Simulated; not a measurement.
Level of theory: DFT PBE, scalar-relativistic, plane waves, PAW. All cells share a 420 eV cutoff and Γ-centred k meshes spaced at most about 0.3 Å⁻¹ (about 0.25 or finer for metals, 2π included). No spin polarisation.

All energies are static (0 K, no zero-point motion).

Problem. Order these relaxed structures of Y₂BN₃ by energy, lowest first, with the energy over the lowest of them.
1.

```
CELL_PARAMETERS angstrom
1.77791 1.02648 7.85345
-1.77791 1.02648 7.85345
0.00000 -2.05296 7.85345
ATOMIC_POSITIONS crystal
Y 0.72678 0.72678 0.72678
Y 0.27322 0.27322 0.27322
B 0.50000 0.50000 0.50000
N 0.00000 0.00000 0.00000
N 0.44310 0.44310 0.44310
N 0.55690 0.55690 0.55690
```

2.

```
CELL_PARAMETERS angstrom
2.92136 0.00000 0.00000
0.00000 3.13730 0.00000
0.00000 0.00000 7.90328
ATOMIC_POSITIONS crystal
Y 0.50000 0.00000 0.00026
Y 0.00000 0.00000 0.39047
B 0.50000 0.50000 0.68257
N 0.00000 0.50000 0.14672
N 0.00000 0.50000 0.77835
N 0.50000 0.50000 0.50164
```

Solution. 1 (0 meV/atom), 2 (575 meV/atom). Forms: cell 1 R-3m; cell 2 Pmm2. Counting N atoms around B and Y (those within 1.25 times the shortest such distance or 1.15 times the sum of covalent radii; a plus sign parts nearer from farther groups; a slash parts the counts of unlike sites): cell 1 has Y 6, B 2; cell 2 has Y 6/4+4, B 1+2. Both come from invented guesses.

Cells relaxed within their symmetry can be saddle points. Some candidate types were left out of the draw beforehand, so a known form may be missing.
